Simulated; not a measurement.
# Relaxing nickel (A15)

These are results of DFT, BLYP, plane waves (420 eV) with PAW, scalar-relativistic, not measurements. (PAW data from PBE, frozen cores regenerated.)

k-point mesh 6×6×6, Fermi-Dirac smearing 0.1 eV, no spin polarisation. Cell and atoms relax.

Starting structure:

```yaml
crystal:
  lattice:
    - [4.4398105893, 0.0, 0.0]
    - [0.0, 4.4398105893, 0.0]
    - [0.0, 0.0, 4.4398105893]
  atoms:
    - { symbol: Ni, position: [0.0, 0.0, 0.0] }
    - { symbol: Ni, position: [0.5, 0.5, 0.5] }
    - { symbol: Ni, position: [0.25, 0.0, 0.5] }
    - { symbol: Ni, position: [0.75, 0.0, 0.5] }
    - { symbol: Ni, position: [0.5, 0.25, 0.0] }
    - { symbol: Ni, position: [0.5, 0.75, 0.0] }
    - { symbol: Ni, position: [0.0, 0.5, 0.25] }
    - { symbol: Ni, position: [0.0, 0.5, 0.75] }
hamiltonian:
  xc: blyp
  pseudopotentials:
    kind: paw
    paw:
      Ni: "pseudopotentials/Ni.paw"
basis:
  ecutwfc: 420
  fft_grid_basis: typed
kpoints:
  mp_grid: { grid: [6, 6, 6], shift: [0, 0, 0] }
magnetization:
  spin_polarized: false
scf:
  occupations: { method: fermi_dirac, width: 0.1 }
relax:
  max_steps: 60
  f_tol: 0.01
  cell: {}
```

Question: The pressure at the start is 12.3 GPa. By how much does the volume change?

Answer: From 10.94 to 11.67 Å³ per atom, 6.7 %. The final cell has a = 4.537 Å.

Question: How much energy does the relaxation gain?

Answer: 26.5 meV per atom.

Path of the relaxation (the plane waves are chosen anew near the end, which can shift the energy a little):

| step | E − E(final) (meV/atom) | V (Å³/atom) | P (GPa) | max force (eV/Å) |
| --- | --- | --- | --- | --- |
| 0 | 26.50 | 10.940 | 12.34 | 0.000 |
| 1 | 6.56 | 11.302 | 5.65 | 0.000 |
| 2 | 0.52 | 11.627 | 0.58 | 0.000 |
| 3 | 0.46 | 11.668 | 0.00 | 0.000 |
| 4 | 0.00 | 11.668 | 0.08 | 0.000 |
| 5 | 0.01 | 11.674 | 0.00 | 0.000 |
| 6 | 0.00 | 11.674 | 0.00 | 0.000 |

Spin polarisation is off here; a magnetic state may lie lower.

Run time: the BLYP relaxation behind this (8 atoms in its input) needed 18 s of wall time on 4 threads of Arm Neoverse V1, with a peak memory of 0.54 GiB. Command: `dft run input.yaml --threads 4 --pin off --max-ram 8192MiB --backend cpu --events-out ev --progress --plain --runs-dir out`. The host was shared, and the program was a development build.
